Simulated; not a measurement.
Theory: DFT PBE, scalar-relativistic, plane waves, PAW. Settings: cutoff 420 eV, Γ-centred meshes spaced at most about 0.3 Å⁻¹, and about 0.25 Å⁻¹ or finer for metals (2π included), Gaussian smearing. No spin polarisation.

Each guess is relaxed in cell and atoms at zero pressure, on a coarse mesh first where it starts far from rest and then on a converged one. The steps can't lower the symmetry of the start, but it can rise. Energies are static (0 K, no zero-point motion).

Two unrelaxed guesses for La₃Si₂O:

A.

Space group P6_3/mmc (No. 194). a = 6.131 Å, b = 6.131 Å, c = 8.470 Å, α = 90.00°, β = 90.00°, γ = 120.00°
```json
{"atom": "La", "site": "6h", "symmetry": "mm2", "x": "0.1526", "y": "0.8474", "z": "0.2500"}
{"atom": "Si", "site": "4e", "symmetry": "3m.", "x": "0.0000", "y": "0.0000", "z": "0.0931"}
{"atom": "O", "site": "2b", "symmetry": "-6m2", "x": "0.0000", "y": "0.0000", "z": "0.2500"}
```

B.

Space group Cmmm (No. 65). a = 6.871 Å, b = 9.756 Å, c = 4.804 Å, α = 90.00°, β = 90.00°, γ = 90.00°
| atom | site | symmetry | x | y | z |
| --- | --- | --- | --- | --- | --- |
| La | 4e | ..2/m | 0.2500 | 0.2500 | 0.0000 |
| La | 2b | mmm | 0.5000 | 0.0000 | 0.0000 |
| Si | 4h | 2mm | 0.7713 | 0.0000 | 0.5000 |
| O | 2c | mmm | 0.5000 | 0.0000 | 0.5000 |

Question: Which guess leads to the lower structure, and by how much?

Answer: B ends lower, by 0.87 eV/atom. A: P6_3/mmc at 23.0 Å³/atom → P6_3/mmc at 48.1 Å³/atom; B: Cmmm at 26.8 Å³/atom → Cmmm at 39.6 Å³/atom. Counting La or Si atoms around O (for each partner element, those within 1.25 times its shortest distance or 1.15 times the sum of covalent radii, where it is the nearest in units of that sum or under 1.3; a plus sign parts groups by distance over the sum of covalent radii), the end of A has O 3+2 and the end of B has O 2. The end of A holds Si–Si pairs (shortest 2.35 Å); in the end of B the shortest Si–Si distance is 4.36 Å. End of A. Conventional cell: a = 7.055 Å, c = 13.400 Å. Around La lie 1 O at 2.25 Å and 2 Si at 3.13 Å; around Si lie 1 O at 2.18 Å, 1 Si at 2.35 Å and 3 La at 3.13 Å; O is surrounded by 2 Si at 2.18 Å and 3 La at 2.25 Å. End of B. Conventional cell: a = 7.437 Å, b = 14.650 Å, c = 4.361 Å. La on a site of symmetry 2/m is surrounded by 4 Si at 3.12 Å; around Si lie 1 O at 2.42 Å and 6 La at 3.12–3.26 Å; O is surrounded by 2 La at 2.18 Å and 2 Si at 2.42 Å; 1 more site not described.

Ends held by symmetry can be saddle points. Neither end is the lowest form computed: that has space group R-3m (No. 166) and lies 0.68 eV/atom below the better end. A magnetic state wasn't ruled out in cells without spin, among them Cmmm. Some structure types and database cells were kept out of the candidates from the start, so a known form may be missing.
